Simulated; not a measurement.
Computed with an electronic-structure code, DFT PBE, scalar-relativistic, plane waves, PAW. All cells share a 420 eV cutoff and Γ-centred k meshes spaced at most about 0.3 Å⁻¹ (about 0.25 or finer for metals, 2π included). Spin is collinear.

These are static total energies at zero pressure.

Two relaxed structures of ZnCrC₄N₄:

1. (parallel moments up to 2.7 μB)

```
CELL_PARAMETERS angstrom
5.99137 0.00000 0.00000
0.00000 5.99137 0.00000
0.00000 0.00000 5.99137
ATOMIC_POSITIONS crystal
Zn 0.50000 0.50000 0.50000
Cr 0.00000 0.00000 0.00000
C 0.19809 0.19809 0.19809
C 0.19809 0.80191 0.80191
C 0.80191 0.19809 0.80191
C 0.80191 0.80191 0.19809
N 0.31068 0.31068 0.31068
N 0.31068 0.68932 0.68932
N 0.68932 0.31068 0.68932
N 0.68932 0.68932 0.31068
```

2. (parallel moments up to 2.8 μB)

```
CELL_PARAMETERS angstrom
7.47482 0.00000 0.00000
0.00000 7.47482 0.00000
0.00000 0.00000 5.07146
ATOMIC_POSITIONS crystal
Zn 0.00000 0.00000 0.00000
Cr 0.50000 0.50000 0.00000
C 0.20093 0.79907 0.00000
C 0.79907 0.20093 0.00000
C 0.20093 0.20093 0.00000
C 0.79907 0.79907 0.00000
N 0.31146 0.68854 0.00000
N 0.68854 0.31146 0.00000
N 0.31146 0.31146 0.00000
N 0.68854 0.68854 0.00000
```

Question: Which would you expect to be lower, and how large is the difference?

Answer: Cell 1 is lower, by 18 meV/atom. Cell 1 has space group P-43m (No. 215), 21.5 Å³/atom and no gap on its mesh; cell 2 has space group P4/mmm (No. 123), 28.3 Å³/atom and a gap of 1.74 eV. The shortest distance is 1.17 Å (C–N) in cell 1 and 1.17 Å (C–N) in cell 2. Even the lower one lies +0.37 eV/atom against the reference forms of the elements (uncorrected), so neither is stable at this level. In cell 1, around Zn lie 4 N at 1.96 Å; Cr is surrounded by 4 C at 2.06 Å; C has 1 N at 1.17 Å and 1 Cr at 2.06 Å; around N lie 1 C at 1.17 Å and 1 Zn at 1.96 Å. In cell 2, Zn has 4 C at 2.12 Å; Cr is surrounded by 4 N at 1.99 Å; C is surrounded by 1 N at 1.17 Å and 1 Zn at 2.12 Å; around N lie 1 C at 1.17 Å and 1 Cr at 1.99 Å. Both come from invented guesses.

For metals, differences of a few meV/atom aren't resolved. Weakly bound directions are ill-defined at this level, which has no dispersion term (P4/mmm), and this can change margins and order among such cells. Kohn–Sham gaps at this level usually fall short of measured ones. In such compounds of Cr a zero gap at this level may well be an artefact, since no Hubbard U is applied. The magnetic state reached may not be the lowest. Cells relaxed within their symmetry can be saddle points. Some structure types and database cells were kept out of the candidates from the start, so a known form may be missing.
